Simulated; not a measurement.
Method: DFT PBE, scalar-relativistic, plane waves, PAW. Settings: cutoff 420 eV, Γ-centred meshes spaced at most about 0.3 Å⁻¹, and about 0.25 Å⁻¹ or finer for metals (2π included), Gaussian smearing. No spin polarisation.

Each guess is relaxed in cell and atoms at zero pressure, on a coarse mesh first where it starts far from rest and then on a converged one. The steps can't lower the symmetry of the start, but it can rise. Energies are static (0 K, no zero-point motion).

Two unrelaxed guesses for Sc3Cu:

A.

```
Sc Cu
1.0
     4.76571    0.00000    0.00000
    -2.38286    4.12723    0.00000
     0.00000    0.00000    3.46349
Sc Cu
3 1
Direct
  0.50000 0.00000 0.00000
  0.00000 0.50000 0.00000
  0.50000 0.50000 0.00000
  0.00000 0.00000 0.00000
```

B.

```
Sc Cu
1.0
     3.99244    0.00000    0.00000
     0.00000    3.99244    0.00000
     0.00000    0.00000    3.99244
Sc Cu
3 1
Direct
  0.00000 0.50000 0.50000
  0.50000 0.00000 0.50000
  0.50000 0.50000 0.00000
  0.00000 0.00000 0.00000
```

Question: Where do they end, and which end is lower?

Answer: B ends lower, by 0.46 eV/atom. A: P6/mmm at 17.0 Å³/atom → P6/mmm at 21.8 Å³/atom; B: Pm-3m at 15.9 Å³/atom → Pm-3m (Cu3Au (L1_2) type) at 20.5 Å³/atom. Counting all near atoms (those within 1.25 times the shortest distance at each site), the end of A has Sc 8, Cu 8 and the end of B has Sc 12, Cu 12. End of A. Conventional cell: a = 5.966 Å, c = 2.827 Å. Sc has 6 Sc at 2.83–2.98 Å and 2 Cu at 2.98 Å; Cu has 2 Cu at 2.83 Å and 6 Sc at 2.98 Å. End of B. Conventional cell: a = 4.345 Å. Around Sc lie 4 Cu at 3.07 Å and 8 Sc at 3.07 Å; Cu is surrounded by 12 Sc at 3.07 Å.

Cells without such a test can be saddle points. Shaken at random and relaxed again, the end of B came back. Neither end is the lowest form computed: that has Sc and Cu ordered on dhcp sites, space group P-6m2 (No. 187) and lies 25 meV/atom below the better end. Even the lowest of the cells shown lies +0.04 eV/atom against the elements. Some structure types and database cells were kept out of the candidates from the start, so a known form may be missing.
